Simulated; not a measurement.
## Na started on a Cd site in zincblende CdTe, 64 atoms, charge −2

All numbers come from an electronic-structure code (PAW, plane waves, no spin–orbit coupling) at the single k point (¼, ¼, ¼) without its symmetry partners. The atoms were relaxed with PBEsol in a fixed cell; other functionals are single points on those atoms unless said otherwise. The valence top and gap of the host come from its small cell on a dense mesh, with the band extrema sought between the mesh points, lined up by the mean potential, PBEsol gap 0.65 eV, r²SCAN gap 1.27 eV. The charge correction uses an assumed dielectric constant of 10.2.

Relaxed structure:

```
Cd Na Te
1.0
    12.97855    0.00000    0.00000
     0.00000   12.97855    0.00000
     0.00000    0.00000   12.97855
Cd Na Te
31 1 32
Direct
  0.00027 0.99945 0.00006
  0.99986 0.99981 0.50043
  0.00044 0.50047 0.00016
  0.00012 0.49996 0.49998
  0.50038 0.99994 0.00038
  0.50004 0.99952 0.50036
  0.50008 0.49977 0.00033
  0.25081 0.25069 0.00099
  0.24929 0.24919 0.50300
  0.25060 0.74906 0.99988
  0.24926 0.75099 0.49832
  0.74986 0.25037 0.99973
  0.75115 0.24955 0.49826
  0.74998 0.74958 0.00065
  0.75009 0.74974 0.50270
  0.25090 0.00145 0.25150
  0.25019 0.99920 0.74970
  0.24930 0.50186 0.24984
  0.24966 0.49797 0.75131
  0.74938 0.99913 0.25075
  0.74979 0.00102 0.75005
  0.75146 0.49819 0.24965
  0.75023 0.50173 0.75052
  0.00076 0.25039 0.25067
  0.99958 0.25014 0.74964
  0.99964 0.74958 0.25039
  0.00028 0.74988 0.74985
  0.50278 0.24907 0.24925
  0.49786 0.24923 0.75152
  0.49790 0.75125 0.24930
  0.50247 0.75034 0.75066
  0.49931 0.49942 0.49899
  0.12498 0.12475 0.12501
  0.12352 0.12327 0.62580
  0.12379 0.62537 0.12401
  0.12543 0.62472 0.62511
  0.62590 0.12335 0.12369
  0.62477 0.12556 0.62499
  0.62490 0.62482 0.12568
  0.62913 0.62885 0.62971
  0.37513 0.37484 0.12610
  0.37006 0.36991 0.63062
  0.37388 0.87655 0.12368
  0.37495 0.87412 0.62526
  0.87651 0.37428 0.12354
  0.87455 0.37485 0.62512
  0.87489 0.87478 0.12516
  0.87559 0.87589 0.62558
  0.37549 0.12601 0.37557
  0.37399 0.12315 0.87646
  0.36964 0.63058 0.36982
  0.37521 0.62485 0.87467
  0.87617 0.12333 0.37430
  0.87524 0.12488 0.87525
  0.87457 0.62513 0.37518
  0.87590 0.62509 0.87596
  0.12573 0.37454 0.37534
  0.12358 0.37406 0.87634
  0.12350 0.87633 0.37433
  0.12508 0.87437 0.87512
  0.63069 0.36985 0.36975
  0.62496 0.37456 0.87471
  0.62492 0.87396 0.37522
  0.62558 0.87599 0.87612
```

Chemical potentials μ are those of reference phases of the elements at zero temperature by the same functional (the usual solids, diamond for C, grey Sn, and the molecules H2, N2, O2, F2, Cl2, Br2 and S8).

```tsv
functional	E(defect) − E(host) − Σ nμ + q·E_VBM (eV)	monopole (eV)	alignment (eV)	formation energy at E_F = VBM (eV)	moment (μB)	wall time, shared host
PBEsol	1.65	0.62	0.12	2.39	0.0	8.9 s on NVIDIA GB200 (relaxation)
r²SCAN	2.24	0.62	0.13	2.99	0.7	13 s on NVIDIA GB200
```

Task: How does the monopole term follow by hand for this cubic cell?

Result: q²·α·e²/(4πε₀)/(2εL) with the Madelung constant α = 2.837 and e²/4πε₀ = 14.40 eV·Å: 4 × 2.837 × 14.40 / (2 × 10.2 × 12.979) = 0.62 eV.

r²SCAN one-electron levels near the gap (the ten most localised at most), from the host's valence top, not corrected for the charge's images:

| level (eV) | spin | filling | atoms sharing it | element of the atom with most weight |
| --- | --- | --- | --- | --- |
| -0.16 | down | 1.00 | 39.7 | spread |
| -0.16 | up | 1.00 | 39.9 | spread |
| -0.16 | down | 1.00 | 40.0 | spread |
| -0.16 | up | 1.00 | 40.2 | spread |

The charge may sit partly in a band of the host, at the cell's one k point and not at the band edge; then the formation energy is too high and the charge correction doesn't apply as it stands.

All elements are taken at their own reference at once; growth conditions shift these energies, within the limits that competing phases set.

One k point and a cell of this size can leave errors of several tenths of an eV in such numbers.
